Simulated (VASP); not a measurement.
**VASP 6.6.1, PBE single-point calculation, GaAs (wurtzite)**

INCAR

```
LELF = .TRUE.
NELM = 120
PREC = Accurate
LREAL = .FALSE.
LCHARG = .TRUE.
ISMEAR = -1
IBRION = -1
ISIF = 2
GGA = PE
LASPH = .TRUE.
NSW = 0
LWAVE = .FALSE.
NBANDS = 26
ENCUT = 520
SIGMA = 0.02
EDIFF = 1E-7
```

KPOINTS

```
KPOINTS created by Atomic Simulation Environment
0
Gamma
12 12 4
0 0 0
```

KPOINTS_OPT

```
special points
6
Reciprocal
0.0000000000 0.0000000000 0.0000000000 1
0.5000000000 0.0000000000 0.0000000000 1
0.3333333333 0.3333333333 0.0000000000 1
0.0000000000 0.0000000000 0.5000000000 1
0.5000000000 0.0000000000 0.5000000000 1
0.3333333333 0.3333333333 0.5000000000 1
```

POSCAR

```
Ga As
 1.0000000000000000
     3.9943924269003759    0.0000000000000000    0.0000000000000000
    -1.9971962134501879    3.4592453143799022   -0.0000000000000000
     0.0000000000000000   -0.0000000000000000    6.5845663695161827
 Ga  As
   2   2
Cartesian
 -0.0000000000000000  2.3061635429199345  0.0038772578048755
  1.9971962134501877  1.1530817714599673  3.2961604425629671
 -0.0000000000000000  2.3061635429199345  2.4653351307636937
  1.9971962134501877  1.1530817714599673  5.7576183155217864
```

VASP ran with the recommended PBE PAW datasets (36 valence electrons in the cell).

Command

```
mpirun -np 1 vasp_std
```

OSZICAR

```
N       E                     dE             d eps       ncg     rms          rms(c)
DAV:   1     0.242139755704E+03    0.24214E+03   -0.17008E+04  3030   0.196E+03
DAV:   2     0.122703708734E+02   -0.22987E+03   -0.22062E+03  3228   0.432E+02
DAV:   3    -0.159207373105E+02   -0.28191E+02   -0.27809E+02  3716   0.122E+02
DAV:   4    -0.167757891601E+02   -0.85505E+00   -0.85233E+00  3422   0.219E+01
DAV:   5    -0.167936110677E+02   -0.17822E-01   -0.17805E-01  3764   0.304E+00    0.408E+00
DAV:   6    -0.165049306054E+02    0.28868E+00   -0.48156E-01  4156   0.975E+00    0.235E+00
DAV:   7    -0.164670646828E+02    0.37866E-01   -0.23879E-01  3540   0.264E+00    0.780E-01
DAV:   8    -0.164687162037E+02   -0.16515E-02   -0.39388E-02  3506   0.242E+00    0.163E-01
DAV:   9    -0.164691376100E+02   -0.42141E-03   -0.54563E-03  3576   0.120E+00    0.667E-02
DAV:  10    -0.164692269091E+02   -0.89299E-04   -0.67229E-04  3458   0.231E-01    0.340E-02
DAV:  11    -0.164693872935E+02   -0.16038E-03   -0.29122E-04  3620   0.938E-02    0.936E-03
DAV:  12    -0.164693875143E+02   -0.22079E-06   -0.13169E-05  3536   0.293E-02    0.718E-03
DAV:  13    -0.164693880580E+02   -0.54370E-06   -0.34092E-06  3258   0.776E-03    0.265E-03
DAV:  14    -0.164693882142E+02   -0.15618E-06   -0.32139E-07  3004   0.377E-03    0.135E-03
DAV:  15    -0.164693883296E+02   -0.11542E-06   -0.59940E-08  2130   0.181E-03    0.517E-04
DAV:  16    -0.164693883558E+02   -0.26263E-07   -0.27413E-08  1650   0.252E-03
   1 F= -.16469388E+02 E0= -.16469388E+02  d E =-.198352E-07
       N       E                     dE             ncg
DAV:   1     0.440751681186E+04   -0.51580E+04      312
DAV:   2     0.300902946122E+04   -0.13985E+04      336
DAV:   3     0.283224664859E+04   -0.17678E+03      390
DAV:   4     0.282630711458E+04   -0.59395E+01      362
DAV:   5     0.282618349992E+04   -0.12361E+00      382
DAV:   6     0.282617902934E+04   -0.44706E-02      444
DAV:   7     0.282617893715E+04   -0.92188E-04      402
DAV:   8     0.282617893649E+04   -0.66261E-06      410
DAV:   9     0.282617893648E+04   -0.11397E-07      266
```

From OUTCAR

```
k-points           NKPTS =     57   k-points in BZ     NKDIM =     57   number of bands    NBANDS=     26

   NELECT =      36.0000    total number of electrons

   dimension x,y,z NGX =    30 NGY =   30 NGZ =   50
   dimension x,y,z NGXF=    60 NGYF=   60 NGZF=  100

  energy-cutoff  :      520.00
  volume of cell :       90.98
      direct lattice vectors                 reciprocal lattice vectors
     3.994392427  0.000000000  0.000000000     0.250350965  0.144540197  0.000000000
    -1.997196213  3.459245314  0.000000000     0.000000000  0.289080394  0.000000000
     0.000000000  0.000000000  6.584566370     0.000000000  0.000000000  0.151870289

 k-points in reciprocal lattice and weights: KPOINTS created by Atomic Simulation Env
   0.00000000  0.00000000  0.00000000       0.002
   0.08333333  0.00000000  0.00000000       0.010
   0.16666667  0.00000000  0.00000000       0.010
   0.25000000  0.00000000  0.00000000       0.010
   0.33333333  0.00000000  0.00000000       0.010
   0.41666667  0.00000000  0.00000000       0.010
   0.50000000  0.00000000  0.00000000       0.005
   0.08333333  0.08333333  0.00000000       0.010
   ...

 E-fermi :   4.2079

 k-point     1 :       0.0000    0.0000    0.0000
  band No.  band energies     occupation
      1     -11.0103      2.00000
      2     -10.9335      2.00000
      3     -10.9303      2.00000
      4     -10.9303      2.00000
      5     -10.9180      2.00000
      6     -10.9180      2.00000
      7     -10.8623      2.00000
      8     -10.8623      2.00000
      9     -10.8500      2.00000
     10     -10.8500      2.00000
     11      -8.8183      2.00000
     12      -7.0871      2.00000
     13      -2.7492      2.00000
     14       2.7156      2.00000
     15       2.7156      2.00000
     16       3.7764      2.00000
     17       3.9655      1.99999
     18       3.9655      1.99999
     19       4.4359      0.00002
     20       4.6693      0.00000
     21       7.4412      0.00000
     22       7.4412      0.00000
     23       7.8165      0.00000
     24       9.3458      0.00000
     25       9.3458      0.00000
     26      11.2312      0.00000

 k-point     2 :       0.0833    0.0000    0.0000
  band No.  band energies     occupation
      1     -11.0124      2.00000
      2     -10.9368      2.00000
      3     -10.9316      2.00000
      4     -10.9287      2.00000
      5     -10.9160      2.00000
      6     -10.9160      2.00000
      7     -10.8631      2.00000
      8     -10.8623      2.00000
      9     -10.8511      2.00000
     10     -10.8496      2.00000
     11      -8.7457      2.00000
     12      -7.0310      2.00000
     13      -2.7136      2.00000
     14       2.0241      2.00000
     15       2.5672      2.00000
     16       2.9241      2.00000
     17       3.6899      2.00000
     18       3.8665      2.00000
     19       5.2313      0.00000
     20       5.3367      0.00000
     21       7.3265      0.00000
     22       7.6133      0.00000
     23       8.0020      0.00000
     24       9.2897      0.00000
     25       9.6275      0.00000
     26      11.2581      0.00000

 k-point     3 :       0.1667    0.0000    0.0000
  band No.  band energies     occupation
      1     -11.0183      2.00000
      2     -10.9530      2.00000
      3     -10.9276      2.00000
      4     -10.9246      2.00000
      5     -10.9106      2.00000
      6     -10.9105      2.00000
      7     -10.8651      2.00000
      8     -10.8618      2.00000
      9     -10.8540      2.00000
     10     -10.8485      2.00000
     11      -8.5332      2.00000
     12      -6.8715      2.00000
     13      -2.6315      2.00000
     14       0.9400      2.00000
     15       1.6576      2.00000
     16       2.2227      2.00000
     17       3.3919      2.00000
     18       3.6056      2.00000
     19       5.7453      0.00000
     20       6.0386      0.00000
     21       7.6022      0.00000
     22       8.0193      0.00000
     23       8.1977      0.00000
     24       9.6352      0.00000
     25      10.3749      0.00000
     26      10.4227      0.00000

 k-point     4 :       0.2500    0.0000    0.0000
  band No.  band energies     occupation
      1     -11.0261      2.00000
      2     -10.9739      2.00000
      3     -10.9225      2.00000
      4     -10.9197      2.00000
      5     -10.9034      2.00000
      6     -10.9030      2.00000
      7     -10.8680      2.00000
      8     -10.8601      2.00000
      9     -10.8577      2.00000
     10     -10.8470      2.00000
     11      -8.1979      2.00000
     12      -6.6415      2.00000
     13      -2.5911      2.00000
     14       0.0560      2.00000
     15       0.4578      2.00000
     16       1.8413      2.00000
     17       2.9079      2.00000
     18       3.2842      2.00000
     19       5.6871      0.00000
     20       6.2957      0.00000
     21       8.0501      0.00000
     22       8.3788      0.00000
     23       8.4033      0.00000
     24      10.1923      0.00000
     25      10.7735      0.00000
     26      11.4625      0.00000

 k-point     5 :       0.3333    0.0000    0.0000
  band No.  band energies     occupation
      1     -11.0334      2.00000
      2     -10.9937      2.00000
      3     -10.9178      2.00000
      4     -10.9158      2.00000
      5     -10.8967      2.00000
      6     -10.8954      2.00000
      7     -10.8709      2.00000
      8     -10.8609      2.00000
      9     -10.8572      2.00000
     10     -10.8452      2.00000
     11      -7.7745      2.00000
     12      -6.4158      2.00000
     13      -2.7103      2.00000
     14      -0.6945      2.00000
     15      -0.2671      2.00000
     16       1.5225      2.00000
     17       2.3237      2.00000
     18       3.0000      2.00000
     19       5.4910      0.00000
     20       6.3394      0.00000
     21       7.9338      0.00000
     22       8.5159      0.00000
     23       8.6960      0.00000
     24      10.9718      0.00000
     25      11.2995      0.00000
     26      11.8472      0.00000

 k-point     6 :       0.4167    0.0000    0.0000
  band No.  band energies     occupation
      1     -11.0382      2.00000
      2     -11.0081      2.00000
      3     -10.9148      2.00000
      4     -10.9136      2.00000
      5     -10.8921      2.00000
      6     -10.8899      2.00000
      7     -10.8733      2.00000
      8     -10.8630      2.00000
      9     -10.8542      2.00000
     10     -10.8436      2.00000
     11      -7.3423      2.00000
     12      -6.3132      2.00000
     13      -2.8736      2.00000
     14      -1.5138      2.00000
     15      -0.2498      2.00000
     16       1.3160      2.00000
     17       1.7869      2.00000
     18       2.8111      2.00000
     19       5.3405      0.00000
     20       6.2863      0.00000
     21       7.8043      0.00000
     22       8.5187      0.00000
     23       9.0819      0.00000
     24      10.5257      0.00000
     25      11.7495      0.00000
     26      12.8600      0.00000

 k-point     7 :       0.5000    0.0000    0.0000
  band No.  band energies     occupation
      1     -11.0397      2.00000
      2     -11.0134      2.00000
      3     -10.9137      2.00000
      4     -10.9129      2.00000
      5     -10.8905      2.00000
      6     -10.8877      2.00000
      7     -10.8744      2.00000
      8     -10.8637      2.00000
      9     -10.8530      2.00000
     10     -10.8430      2.00000
     11      -7.1173      2.00000
     12      -6.3333      2.00000
     13      -2.8992      2.00000
     14      -1.8762      2.00000
     15      -0.1514      2.00000
     16       1.2450      2.00000
     17       1.5412      2.00000
     18       2.7454      2.00000
     19       5.2847      0.00000
     20       6.2551      0.00000
     21       7.7505      0.00000
     22       8.5066      0.00000
     23       9.4990      0.00000
     24      10.0126      0.00000
     25      11.9513      0.00000
     26      12.8397      0.00000

 k-point     8 :       0.0833    0.0833    0.0000
  band No.  band energies     occupation
      1     -11.0164      2.00000
      2     -10.9479      2.00000
      3     -10.9288      2.00000
      4     -10.9259      2.00000
      5     -10.9124      2.00000
      6     -10.9123      2.00000
      7     -10.8642      2.00000
      8     -10.8623      2.00000
      9     -10.8528      2.00000
     10     -10.8491      2.00000
     11      -8.6031      2.00000
     12      -6.9230      2.00000
     13      -2.6542      2.00000
     14       1.2668      2.00000
     15       1.9385      2.00000
     16       2.3273      2.00000
     17       3.5051      2.00000
     18       3.6178      2.00000
     19       5.8279      0.00000
     20       5.9490      0.00000
     21       7.2048      0.00000
     22       7.9824      0.00000
     23       8.3056      0.00000
     24       9.2148      0.00000
     25      10.2363      0.00000
     26      10.7864      0.00000

 ...

  Total        1.6556545      1.6556545      1.6867605      0.0000000      0.0000000      0.0000000
  in kB       29.1555350     29.1555350     29.7033024      0.0000000      0.0000000      0.0000000
  external PRESSURE =      29.3381241 kB  Pullay stress =       0.0000000 kB

 POSITION                                       TOTAL-FORCE (eV/Angst)
 -----------------------------------------------------------------------------------
      0.00000      2.30616      0.00388        -0.000000      0.000000     -0.001276
      1.99720      1.15308      3.29616         0.000000     -0.000000     -0.001276
      0.00000      2.30616      2.46534        -0.000000      0.000000      0.001276
      1.99720      1.15308      5.75762         0.000000      0.000000      0.001276
 -----------------------------------------------------------------------------------
    total drift:                               -0.000000     -0.000000      0.000962

  FREE ENERGIE OF THE ION-ELECTRON SYSTEM (eV)
  ---------------------------------------------------
  free  energy   TOTEN  =       -16.4693883558 eV

  energy  without entropy=      -16.4693883360  energy(sigma->0) =      -16.46938835
```

```
gap between bands v and c : 0.47 eV
least direct gap          : 0.47 eV
pressure                  : 2.9 GPa
```

Band v is the last that the valence electrons fill when counted band by band, and c is the next.

The run took about 2.7 min on one core of a shared host (Intel Xeon Platinum 8488C) and held 0.32 GiB at most.
